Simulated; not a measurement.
## A B vacancy in zincblende BP, 63 atoms, charge −3

Computed with DFT, PBEsol, PAW, plane waves.

Command:

```sh
dft run in.yaml --threads 7 --pin off --max-ram 13300MiB --runs-dir r --events-out ev --progress --plain
```

The input less its lattice and atoms:

```yaml
crystal:
  symmetry: { detect: false }
kpoints:
  mp_grid: { grid: [1, 1, 1], shift: [0.25, 0.25, 0.25] }
hamiltonian:
  xc: pbesol
total_charge: -3
scf:
  occupations: { method: fermi_dirac, width: 0.01 }
relax:
  f_tol: 0.03
  max_steps: 80
  escape_saddle: false
  adjacent_minimum: "off"
output:
  forces: true
  eigenvalues: true
  populations: true
  charged_corrections: { epsilon: 11 }
```

Start:

```
B P
1.0
     9.04038    0.00000    0.00000
     0.00000    9.04038    0.00000
     0.00000    0.00000    9.04038
B P
31 32
Direct
  0.00096 0.00101 0.99921
  0.99731 0.00144 0.50107
  0.00366 0.49819 0.00090
  0.00097 0.50126 0.50124
  0.50351 0.99958 0.99967
  0.50233 0.99497 0.50394
  0.49804 0.50094 0.00282
  0.24742 0.25134 0.99907
  0.24972 0.25202 0.50055
  0.25100 0.74773 0.00191
  0.24891 0.75302 0.50190
  0.74647 0.25011 0.00450
  0.74892 0.24681 0.49821
  0.74771 0.74808 0.99866
  0.74929 0.74814 0.49995
  0.25017 0.00329 0.25084
  0.24428 0.00109 0.74713
  0.25211 0.50174 0.25120
  0.25111 0.49948 0.75171
  0.75039 0.00253 0.24861
  0.75229 0.00266 0.74723
  0.75240 0.49687 0.25146
  0.75070 0.49879 0.74986
  0.00136 0.24522 0.25003
  0.00250 0.24766 0.74500
  0.00000 0.75145 0.25113
  0.00280 0.75366 0.75178
  0.49924 0.25209 0.24980
  0.50360 0.24869 0.75041
  0.49995 0.74853 0.24930
  0.49874 0.75307 0.74930
  0.12576 0.12234 0.12340
  0.12199 0.12484 0.62586
  0.12336 0.62754 0.12379
  0.12490 0.62637 0.62397
  0.62735 0.12636 0.12551
  0.62618 0.12428 0.62471
  0.62835 0.62037 0.12584
  0.62599 0.62421 0.62539
  0.37221 0.37455 0.12539
  0.37489 0.37638 0.62588
  0.37353 0.87239 0.12583
  0.37639 0.87504 0.62317
  0.87693 0.37935 0.12627
  0.87606 0.37373 0.62340
  0.87778 0.87498 0.12675
  0.87508 0.87280 0.62276
  0.37457 0.12510 0.37533
  0.37063 0.12610 0.87289
  0.37282 0.62797 0.37681
  0.37285 0.62656 0.87559
  0.87739 0.12089 0.37577
  0.87682 0.12221 0.87389
  0.87883 0.62131 0.37484
  0.87645 0.62508 0.87659
  0.12312 0.37542 0.37718
  0.12282 0.37348 0.87402
  0.12004 0.87324 0.37617
  0.12420 0.87549 0.87527
  0.62300 0.37441 0.37584
  0.62398 0.37791 0.87300
  0.63029 0.87600 0.37613
  0.62302 0.87774 0.87536
```

Steps:

```tsv
step	energy less the first (eV)	largest force component (eV/Å)
start	0.000	1.314
1	-0.853	0.559
2	-1.010	0.256
3	-1.028	0.024
```

A structure on the way, about -0.85 eV from the start:

```
B P
1.0
     9.04038    0.00000    0.00000
     0.00000    9.04038    0.00000
     0.00000    0.00000    9.04038
B P
31 32
Direct
  0.00128 0.00011 0.00027
  0.99782 0.00073 0.50103
  0.99940 0.50018 0.00074
  0.99978 0.50089 0.49964
  0.50342 0.99797 0.99928
  0.50008 0.99820 0.50262
  0.50033 0.50002 0.00008
  0.25158 0.25219 0.00061
  0.25326 0.25342 0.50471
  0.25091 0.74866 0.00044
  0.25083 0.74896 0.49794
  0.74737 0.24920 0.00217
  0.74755 0.25065 0.49726
  0.74821 0.74699 0.99853
  0.74547 0.74685 0.50319
  0.25228 0.00183 0.25010
  0.24910 0.00192 0.74845
  0.25507 0.50377 0.25342
  0.25215 0.49704 0.74992
  0.74904 0.00112 0.25187
  0.74884 0.00019 0.74915
  0.75050 0.49731 0.25003
  0.74450 0.50187 0.74556
  0.00156 0.24960 0.25261
  0.00202 0.25001 0.74800
  0.00122 0.75021 0.25100
  0.99987 0.75030 0.74937
  0.50461 0.25339 0.25297
  0.49882 0.25131 0.74750
  0.49672 0.74721 0.25191
  0.50054 0.74738 0.74589
  0.12640 0.12571 0.12563
  0.12407 0.12574 0.62515
  0.12608 0.62401 0.12462
  0.12679 0.62465 0.62425
  0.62539 0.12539 0.12586
  0.62543 0.12671 0.62522
  0.62510 0.62346 0.12689
  0.61360 0.61472 0.61356
  0.37696 0.37609 0.12825
  0.38234 0.38436 0.61952
  0.37706 0.87278 0.12509
  0.37552 0.87288 0.62322
  0.87552 0.37680 0.12600
  0.87366 0.37536 0.62487
  0.87503 0.87434 0.12694
  0.87281 0.87362 0.62296
  0.37536 0.12807 0.37536
  0.37660 0.12630 0.87502
  0.38185 0.62007 0.38389
  0.37398 0.62505 0.87426
  0.87596 0.12446 0.37747
  0.87535 0.12283 0.87417
  0.87401 0.62417 0.37534
  0.87268 0.62247 0.87291
  0.12872 0.37630 0.37806
  0.12476 0.37652 0.87684
  0.12379 0.87492 0.37672
  0.12440 0.87465 0.87271
  0.62101 0.38288 0.38141
  0.62427 0.37481 0.87172
  0.62536 0.87348 0.37684
  0.62142 0.87276 0.87406
```

End:

```xyz
63
Lattice="9.0404 0.0000 0.0000 0.0000 9.0404 0.0000 0.0000 0.0000 9.0404" Properties=species:S:1:pos:R:3 pbc="T T T"
B     0.0007    9.0396    0.0017
B     9.0355    9.0351    4.5263
B     9.0360    4.5245    9.0361
B     9.0388    4.5192    4.5213
B     4.5264    9.0345    9.0365
B     4.5207    9.0370    4.5218
B     4.5210    4.5191    9.0396
B     2.2698    2.2687    0.0073
B     2.2802    2.2788    4.5585
B     2.2630    6.7747    0.0020
B     2.2607    6.7768    4.4957
B     6.7764    2.2617    0.0027
B     6.7767    2.2608    4.4965
B     6.7715    6.7707    9.0310
B     6.7536    6.7518    4.5411
B     2.2704    0.0052    2.2706
B     2.2628    9.0400    6.7775
B     2.2803    4.5560    2.2813
B     2.2622    4.4933    6.7776
B     6.7764    0.0001    2.2642
B     6.7724    9.0294    6.7725
B     6.7785    4.4944    2.2615
B     6.7536    4.5387    6.7541
B     0.0060    2.2685    2.2708
B     0.0013    2.2618    6.7774
B     0.0015    6.7754    2.2641
B     9.0305    6.7702    6.7729
B     4.5568    2.2792    2.2819
B     4.4956    2.2591    6.7790
B     4.4957    6.7762    2.2618
B     4.5402    6.7517    6.7541
P     1.1395    1.1380    1.1402
P     1.1357    1.1346    5.6416
P     1.1355    5.6389    1.1367
P     1.1445    5.6493    5.6515
P     5.6401    1.1348    1.1375
P     5.6504    1.1431    5.6516
P     5.6508    5.6493    1.1452
P     5.5582    5.5562    5.5584
P     3.4035    3.4022    1.1574
P     3.4503    3.4471    5.6272
P     3.4053    7.9149    1.1329
P     3.3919    7.8980    5.6509
P     7.9166    3.4039    1.1331
P     7.8998    3.3910    5.6511
P     7.9073    7.9060    1.1315
P     7.8969    7.8953    5.6336
P     3.4033    1.1549    3.4049
P     3.4047    1.1308    7.9174
P     3.4484    5.6262    3.4493
P     3.3923    5.6483    7.9002
P     7.9154    1.1320    3.4065
P     7.9073    1.1294    7.9086
P     7.8998    5.6486    3.3932
P     7.8961    5.6318    7.8974
P     1.1560    3.4019    3.4043
P     1.1330    3.4039    7.9166
P     1.1324    7.9156    3.4056
P     1.1304    7.9056    7.9084
P     5.6272    3.4479    3.4490
P     5.6502    3.3904    7.9010
P     5.6500    7.8983    3.3930
P     5.6331    7.8954    7.8966
```

The run converged.

Time: 20 s of wall time on 7 threads of a Neoverse-V2 processor, on a host shared with other runs; peak host memory 1.3 GiB.

Problem. How much energy did the relaxation gain, and which atom moved most?

Solution. 1.03 eV in 3 steps, from a start with small random displacements; atom 39 (P) moved 0.16 Å, the median atom 0.04 Å (drift of the whole cell removed).

The one k point has no symmetry partners, which can distort the end along one axis.
